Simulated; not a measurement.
Input

```yaml
crystal:
  lattice:
    - [0.0, 2.7279878896, 2.7279878896]
    - [2.7279878896, 0.0, 2.7279878896]
    - [2.7279878896, 2.7279878896, 0.0]
  atoms:
    - { symbol: Ca, position: [0.0, 0.0, 0.0] }
hamiltonian:
  xc: pbesol
  pseudopotentials:
    kind: paw_fr
    paw:
      Ca: "pseudopotentials/Ca.paw"
basis:
  ecutwfc: 420
  fft_grid_basis: typed
kpoints:
  mp_grid: { grid: [10, 10, 10], shift: [0, 0, 0] }
magnetization:
  noncollinear: true
  spin_orbit: true
scf:
  occupations: { method: fermi_dirac, width: 0.1 }
```

and its output:

```
Warning: the record states the generating functional pbe (its physics header spells it `PBE`), which answers neither for hamiltonian.xc's functional nor for the pbesol family's — results may be inconsistent (PPs are generated against a specific XC)
Engine: dft, aarch64-unknown-linux-gnu
Pseudopotentials: kind: paw_fr
Pseudopotential: Ca, paw_fr, valence charge 10, recommended cutoff 420 eV (normal) 
Functional definition: PBEsol
  exchange = pbesol_x
  correlation = pbesol_c
non-collinear run that drives no moment, with spin-orbit: no starting moment large enough to seed its density (crystal.atoms[].spin), no starting occupations that ask for one, no magnetisation constraint and no magnetic field, so the semilocal B_xc is pinned to zero
Crystal: 1 atoms, lattice volume = 40.603 Å³
Basis set: ecut = 420 eV, 821 PW (Γ)
Bands: 18, of which v1, the nominal top of the filled ones, is band 10 counted from 1 (9 counted from 0)
Symmetry: 48 space group operations + 48 with time reversal
Magnetic group: BNS 225.117 (UNI 1619), of the structure as read, at distance tolerance 3.4e-5 Å
k-points: 47 of 1000
Projection manifold: j_resolved (fully-relativistic pseudo-atomic orbitals)
Non-local potential: Ca, projectors of the file, l = 0: 3, l = 1: 4, l = 2: 4
PAW form: soft (Blöchl's): semilocal exchange-correlation on the pseudo side does not see the compensation charge
PAW frozen core: Ca, regenerated for the run's functional, and the local potential with it (the file was generated under x = pbe(κ = 0.804, μ = 0.2195149727645171), c = pbe(β = 0.06672455060314922))
PAW one-centre angular grid: Ca, 110 points (default); XC on 64 Gauss nodes
Initial density: superposition of atomic densities (chi_scale 0.1, normalization cell)
Initial wavefunctions: pseudopotential atomic-orbital guess
Functional: x = pbesol(κ = 0.804, μ = 0.12345679012345678), c = pbesol(β = 0.046)
SCF iter   1: F=—  HF=-1793.786247 eV  |F-HF|=—  |Δ(HF+E_count)|=         —  Δρ=6.66e-3  dr2=1.60e-2  dr2_m=0.00e0 (ungated)  ethr=3.10e-3  |M|=0.00e0 ∫|m|=0.00e0 μB  |m|>n=0.0e0 m-floor=0.0e0 τ_xc=0.0e0  β_m=0.30  ⟨swp⟩=6.7  Hψ=2566  notcnv=0
SCF iter   2: F=—  HF=-1793.787544 eV  |F-HF|=—  |Δ(HF+E_count)|=   1.30e-3  Δρ=5.20e-3  dr2=1.02e-2  dr2_m=0.00e0 (ungated)  ethr=1.60e-4  |M|=0.00e0 ∫|m|=0.00e0 μB  |m|>n=0.0e0 m-floor=0.0e0 τ_xc=0.0e0  β_m=0.64  ⟨swp⟩=1.0  Hψ=612  notcnv=0
SCF iter   3: F=—  HF=-1793.789753 eV  |F-HF|=—  |Δ(HF+E_count)|=   2.21e-3  Δρ=6.42e-4  dr2=2.58e-4  dr2_m=0.00e0 (ungated)  ethr=1.02e-4  |M|=0.00e0 ∫|m|=0.00e0 μB  |m|>n=0.0e0 m-floor=0.0e0 τ_xc=0.0e0  β_m=0.74  ⟨swp⟩=2.9  Hψ=611  notcnv=0
SCF iter   4: F=—  HF=-1793.789735 eV  |F-HF|=—  |Δ(HF+E_count)|=   1.80e-5  Δρ=1.00e-4  dr2=1.40e-6  dr2_m=0.00e0 (ungated)  ethr=2.58e-6  |M|=0.00e0 ∫|m|=0.00e0 μB  |m|>n=0.0e0 m-floor=0.0e0 τ_xc=0.0e0  β_m=0.77  ⟨swp⟩=1.0  Hψ=423  notcnv=0
SCF iter   5: F=—  HF=-1793.789736 eV  |F-HF|=—  |Δ(HF+E_count)|=   1.05e-6  Δρ=1.37e-5  dr2=4.21e-8  dr2_m=0.00e0 (ungated)  ethr=1.00e-9  |M|=0.00e0 ∫|m|=0.00e0 μB  |m|>n=0.0e0 m-floor=0.0e0 τ_xc=0.0e0  β_m=0.89  ⟨swp⟩=3.0  Hψ=1032  notcnv=0
SCF iter   6: F=-1793.789736 eV  HF=-1793.789736 eV  |F-HF|=4.87e-10  |Δ(HF+E_count)|=   1.22e-8  Δρ=1.32e-6  dr2=4.83e-10  dr2_m=0.00e0 (ungated)  ethr=4.21e-10  |M|=0.00e0 ∫|m|=0.00e0 μB  |m|>n=0.0e0 m-floor=0.0e0 τ_xc=0.0e0  ⟨swp⟩=1.0  Hψ=1262  notcnv=0
SCF 1 converged in 6 iterations: F = -1793.789736 eV  dr2 = 4.83e-10
SCF converged after 6 iterations
Magnetization: |M| = 0.0000 μB,  M = (+0.0000, +0.0000, +0.0000) μB
Absolute magnetization: 0.0000 μB (∫|m|)
  site 0: m = (+0.0000, +0.0000, +0.0000) μB, |m| = 0.0000 μB  (R = 1.59 Å)
Free energy (F): -1793.789736 eV
Harris-Foulkes:  -1793.789736 eV  (|F-HF|=4.87e-10)
Internal energy: -1793.750463 eV  (E = F + TS)
E sigma→0 (E₀):  -1793.770100 eV
Entropy (-TS):   -0.039273 eV (-39.273 meV/atom)
Fermi energy:    5.150319 eV
--- Per-component energies (eV) ---
  E_band       = -171.606220
  E_kinetic    = 275.542797
  E_local      = -837.317266  (includes V_loc(G=0)·N_el)
  E_nonlocal   = 64.752338
  E_hartree    = 279.264284
  E_xc         = -134.305787
  E_vxc        = -168.276631  (∫ρ·V_xc dr)
  E_paw        = -836.777732  (= ΣΔE_a)
  E_vpaw       = -64.835368  (= ΣTr[D̂ρ^β])
  E_aug_tail   = -0.000006  (compensation charges beyond the density's cutoff)
  E_ewald      = -605.028240
  E_core_change = 0.119150  (= ΣΔE_core)
  E_smearing   = -0.039273  (= −TS)
  E_closure    = 0.000000  (closes the sum)
  Σ components = -1793.789736   (vs F -1793.789736, Δ=0.00e0)
```

Run time: a run of the calculation behind this took 0.94 s of wall time on 4 threads (processor not recorded). The program was a development build.
